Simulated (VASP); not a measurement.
Set up this calculation in VASP 6.6.1, as the native input.

- Task: work function
- Functional: PBE
- Dispersion: D3(BJ)
- Potentials or basis: VASP PAW PBE potentials, release 64 (Sr_sv, O, Ti_sv)
- Cutoff: 520 eV
- k mesh: 7 × 7 × 1
- Occupations: gaussian, width 0.03 eV
- Spin: no spin polarisation
- Dipole correction: yes
- Further INCAR settings: ALGO = Normal; EDIFF = 1e-06

The structure of SrTiO3 lies in POSCAR:

```
SrTiO3                                  
1.0
    3.9129900000      0.0000000000      0.0000000000
    0.0000000000      3.9129900000      0.0000000000
    0.0000000000      0.0000000000     23.7824750000
  Sr              O               Ti            
     3     9     3
Direct
     0.0000000000000000    0.0000000000000000    0.3017235288383338
     0.0000000000000000    0.0000000000000000    0.4616775023514289
     0.0000000000000000    0.0000000000000000    0.6293925656699272
     0.5000000000000000    0.5000000000000000    0.2923042395187262
     0.0000000000000000    0.5000000000000000    0.3752109079022192
     0.5000000000000000    0.0000000000000000    0.3752109079022192
     0.5000000000000000    0.5000000000000000    0.4583530218266313
     0.0000000000000000    0.5000000000000000    0.5405744398105079
     0.5000000000000000    0.0000000000000000    0.5405744398105079
     0.5000000000000000    0.5000000000000000    0.6236619571663091
     0.0000000000000000    0.5000000000000000    0.7054312011766122
     0.5000000000000000    0.0000000000000000    0.7054312011766122
     0.5000000000000000    0.5000000000000000    0.3730696721694415
     0.5000000000000000    0.5000000000000000    0.5393924014023983
     0.5000000000000000    0.5000000000000000    0.7013913832781190
```

The cell was built by a generator and needn't be a form met in nature.

One way to write it, as run:

INCAR

```
  PREC = Accurate
  ENCUT = 520
  EDIFF = 1E-6
  ISMEAR = 0
  SIGMA = 0.03
  LREAL = F
  LASPH = T
  NELM = 60
  ALGO = Normal
  ISIF = 2
  LWAVE = F
  LCHARG = T
  LDIPOL = T
  IDIPOL = 3
  DIPOL = 0.5 0.5 0.508
  GGA = PE
  IVDW = 12
  LVHAR = T
  LVACPOTAV = T
  KPAR = 4
```

KPOINTS

```
Automatic mesh
0
Gamma
  7 7 1
```

Potentials or basis: VASP PAW PBE potentials, release 64 (Sr_sv, O, Ti_sv).

The run is started by

```console
$ cat potpaw_PBE.64/Sr_sv/POTCAR potpaw_PBE.64/O/POTCAR potpaw_PBE.64/Ti_sv/POTCAR > POTCAR
$ mpirun -np 4 vasp_std > vasp.out
```

Results of the run:

- Largest force: 0.006 eV/Å
- Band gap on the k mesh: 0.73 eV, indirect (least direct gap 1.37 eV)
- Dispersion energy per atom: -0.212 eV
- Ionisation potential of the upper face: 5.40 eV

It took 3.3 min on 4 MPI ranks on Intel(R) Xeon(R) Platinum 8488C (Sapphire Rapids) (shared host), peak memory 0.55 GiB a rank.
